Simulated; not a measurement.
Method: DFT PBE, scalar-relativistic, plane waves, PAW. Cutoff 420 eV, Γ-centred meshes of about 0.25 Å⁻¹ or finer for metals and 0.3 Å⁻¹ for insulators (2π included), Gaussian smearing. No spin polarisation.

These are static total energies at zero pressure.

Two relaxed structures of AlMoW3:

A. Space group I4mm (No. 107), tetragonal, a = 3.234 Å, c = 15.147 Å. Al is surrounded by 8 W at 2.76 Å, 1 Mo at 2.95 Å, 1 W at 2.96 Å and 4 Al at 3.23 Å; Mo has 8 W at 2.69–2.82 Å, 1 Al at 2.95 Å, 1 W at 3.08 Å and 4 Mo at 3.23 Å; W on its first site has 4 Mo at 2.69 Å, 4 Al at 2.76 Å and 6 W at 3.07–3.23 Å; W on its second site is surrounded by 4 W at 2.69 Å, 4 Al at 2.76 Å, 5 W at 3.08–3.23 Å and 1 Mo at 3.08 Å; around W on its third site lie 4 W at 2.69 Å, 4 Mo at 2.82 Å, 1 Al at 2.96 Å, 1 W at 3.07 Å and 4 W at 3.23 Å.

B. Space group R3m (No. 160), trigonal, a = 4.481 Å, c = 13.636 Å. Al is surrounded by 3 Mo at 2.75 Å, 5 W at 2.76–2.83 Å and 6 W at 3.10–3.11 Å; Mo is surrounded by 5 W at 2.65–2.70 Å, 3 Al at 2.75 Å and 6 W at 3.20–3.21 Å; W on its first site has 1 Mo at 2.66 Å, 6 W at 2.70–2.81 Å, 1 Al at 2.82 Å, 3 Al at 3.11 Å and 3 Mo at 3.20 Å; W on its second site is surrounded by 1 Mo at 2.65 Å, 4 W at 2.68–2.70 Å, 3 Al at 2.76 Å, 3 W at 3.19 Å and 3 Mo at 3.21 Å; W on its third site is surrounded by 4 W at 2.68–2.81 Å, 3 Mo at 2.70 Å, 1 Al at 2.83 Å, 3 Al at 3.10 Å and 3 W at 3.19 Å.

Task: Which is lower in energy, and by how much?

Result: B is lower, by 109 meV/atom. A has space group I4mm (No. 107), 15.8 Å³/atom and no gap on its mesh; B has space group R3m (No. 160), 15.8 Å³/atom and no gap. Counting all near atoms (those within 1.25 times the shortest distance at each site; a plus sign parts nearer from farther groups; a slash parts the counts of unlike sites), A has Al 14, Mo 14, W 14/8+6 and B has Al 14, Mo 8+6, W 14/8+6. Both come from trial cells of a structure search.

These runs have no spin–orbit coupling, which can matter for W. Trial moments fell under 0.15 μB along the way in I4mm and R3m; another start might hold them. With atoms moved at random, B came back. A had no clear such test and can be a saddle point.

Wall-clock times, where recorded: PBE single point (2 runs, 5 atoms), 38 to 71 s each on one thread; PBE cell relaxation (2 runs, 5 atoms), 5.2 to 5.4 min each on one thread; PBE phonon run, 11 min on 3 threads. They ran on Intel Xeon Platinum 8259CL (Skylake/Cascade Lake). Launch command of the longest: `dft run input.yaml --threads 3 --pin off --max-ram 7680MiB --backend cpu --events-out ev --progress --plain --runs-dir out`. The times give a sense of scale, and aren't a controlled comparison. The hosts were shared with other jobs. The program was a development build.
